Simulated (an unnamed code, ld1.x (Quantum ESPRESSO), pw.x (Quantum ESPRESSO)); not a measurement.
**Equation-of-state test of one TM potential (Ta)**

Ta, norm-conserving Troullier–Martins (Kleinman–Bylander form), made with ld1.x (Quantum ESPRESSO) 7.5 (PBE, scalar-relativistic). Core [Xe] 4f14, reference 5d3 6s2 6p0. Waves: 6p (bound, empty): rc 3.55 bohr; 5d (bound): rc 2.70 bohr; 5f channel at 0.2 Ry: rc 3.25 bohr; 6s (bound): rc 2.00 bohr. Local part: the s channel. Core correction: a·sin(br)/r model core inside 1.90 bohr.

Crystal test: diamond Ta in pw.x 7.5, no spin, 8³ k-points, Fermi–Dirac smearing 0.01 Ry, cutoffs 70/280 Ry. The lattice is a test structure that the element need not adopt, and mesh and smearing are coarse.

pw.x input:

```
&control
  calculation='scf', prefix='x', pseudo_dir='./', outdir='./tmp', tstress=.true., disk_io='none'
/
&system
  ibrav=0, nat=2, ntyp=1, ecutwfc=70, ecutrho=280, nbnd=12,
  occupations='smearing', smearing='fd', degauss=0.01
/
&electrons
  conv_thr=1e-09, mixing_beta=0.4, electron_maxstep=70
/
ATOMIC_SPECIES
Ta 1.0 Ta.UPF
CELL_PARAMETERS angstrom
  0.00000000 3.05409287 3.05409287
  3.05409287 0.00000000 3.05409287
  3.05409287 3.05409287 0.00000000
ATOMIC_POSITIONS crystal
Ta 0.0000 0.0000 0.0000
Ta 0.2500 0.2500 0.2500
K_POINTS automatic
8 8 8 0 0 0
```

```bash
pw.x < Ta.scf.in > Ta.scf.out
```

**Question.** How does the run end?

**Answer.** It converges; the pressure is -1.39 GPa against -0.00 GPa from all-electron LAPW. The largest radius (3.55 bohr) exceeds half the bond length (2.50 bohr), so the spheres overlap, which is one possible source of error among others. This is a poor potential for the solid. The logarithmic derivative shows an extra or strongly shifted pseudo pole above the reference energy (s near 0.98 Ry). The log shows:

```
     scf convergence threshold =      1.0E-09
     Exchange-correlation= PBE
     number of k points=    29  Fermi-Dirac smearing, width (Ry)=  0.0100
     iteration #  1     ecut=    70.00 Ry     beta= 0.40
     total energy              =     -28.35282699 Ry
     estimated scf accuracy    <       0.03771918 Ry
     iteration #  2     ecut=    70.00 Ry     beta= 0.40
     total energy              =     -28.35180248 Ry
     estimated scf accuracy    <       0.00853334 Ry
     iteration #  3     ecut=    70.00 Ry     beta= 0.40
     total energy              =     -28.35220006 Ry
     estimated scf accuracy    <       0.00048696 Ry
     iteration #  4     ecut=    70.00 Ry     beta= 0.40
     total energy              =     -28.35235915 Ry
     estimated scf accuracy    <       0.00000471 Ry
     [... 6 iterations left out ...]
     iteration # 11     ecut=    70.00 Ry     beta= 0.40
     total energy              =     -28.35236931 Ry
     estimated scf accuracy    <       0.00000007 Ry
     iteration # 12     ecut=    70.00 Ry     beta= 0.40
     total energy              =     -28.35236931 Ry
     estimated scf accuracy    <       0.00000002 Ry
     iteration # 13     ecut=    70.00 Ry     beta= 0.40
     total energy              =     -28.35236931 Ry
     estimated scf accuracy    <          4.3E-09 Ry
     iteration # 14     ecut=    70.00 Ry     beta= 0.40
     the Fermi energy is     6.0689 ev
!    total energy              =     -28.35236931 Ry
     estimated scf accuracy    <          3.7E-10 Ry
     smearing contrib. (-TS)   =      -0.01804813 Ry
     The total energy is F=E-TS. E is the sum of the following terms:
     one-electron contribution =       9.24381714 Ry
     hartree contribution      =       1.57947288 Ry
     xc contribution           =     -15.82358955 Ry
     ewald contribution        =     -23.33402164 Ry
     convergence has been achieved in  14 iterations
          total   stress  (Ry/bohr**3)                   (kbar)     P=      -13.89
     Message from routine punch:
     Nothing written, as per user request (disk_io='none')
```

Cost: one of the runs behind this took 1.9 s on one thread of Arm Neoverse V1. The host was shared with other jobs, which can slow a run.
